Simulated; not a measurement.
Computed with an electronic-structure code, DFT PBE, scalar-relativistic, plane waves, PAW. Settings: cutoff 420 eV, Γ-centred meshes spaced at most about 0.3 Å⁻¹, and about 0.25 Å⁻¹ or finer for metals (2π included), Gaussian smearing. No spin polarisation.

Temperature and zero-point effects are left out.

Question: Which of these relaxed structures of Ba2SrP2 is the lowest in energy?
A.

Space group P2_1/m (No. 11). a = 8.491 Å, b = 4.756 Å, c = 9.557 Å, α = 90.00°, β = 93.77°, γ = 90.00°
| atom | site | symmetry | x | y | z |
| --- | --- | --- | --- | --- | --- |
| Ba | 2e | m | 0.6215 | 0.2500 | 0.8806 |
| Ba | 2e | m | 0.7880 | 0.7500 | 0.4304 |
| Sr | 2e | m | 0.9973 | 0.7500 | 0.8297 |
| P | 2e | m | 0.7638 | 0.7500 | 0.0719 |
| P | 2e | m | 0.8455 | 0.2500 | 0.6346 |

B.

Space group Immm (No. 71). a = 4.536 Å, b = 6.405 Å, c = 14.311 Å, α = 90.00°, β = 90.00°, γ = 90.00°
```csv
atom,site,symmetry,x,y,z
Ba,4j,mm2,0.0000,0.5000,0.6996
Sr,2d,mmm,0.0000,0.5000,0.0000
P,4i,mm2,0.5000,0.5000,0.8518
```

C.

Space group P-4m2 (No. 115). a = 4.538 Å, b = 4.538 Å, c = 8.462 Å, α = 90.00°, β = 90.00°, γ = 90.00°
```
atom  site  symmetry       x       y       z
  Ba    2g      2mm. 0.5000  0.0000  0.6463
  Sr    1a      -4m2  0.0000  0.0000  0.0000
   P    2g      2mm. 0.5000  0.0000  0.2543
```

Answer: A. The next of these, C, lies 49 meV/atom higher. Counting P atoms around Ba and Sr (those within 1.25 times the shortest such distance or 1.15 times the sum of covalent radii): A has Ba 4, Sr 5; C has Ba 5, Sr 4; B has Ba 4, Sr 4. Origin: A, invented, then shaken at random and relaxed again; B and C, invented. The lowest form computed isn't among them: it has space group P3m1 (No. 156), 36.1 Å³/atom and lies 9 meV/atom below the best shown.

For metals, differences of a few meV/atom aren't resolved. Cells relaxed within their symmetry can be saddle points. Some types were kept out of the candidates beforehand, so the set may lack a known form.
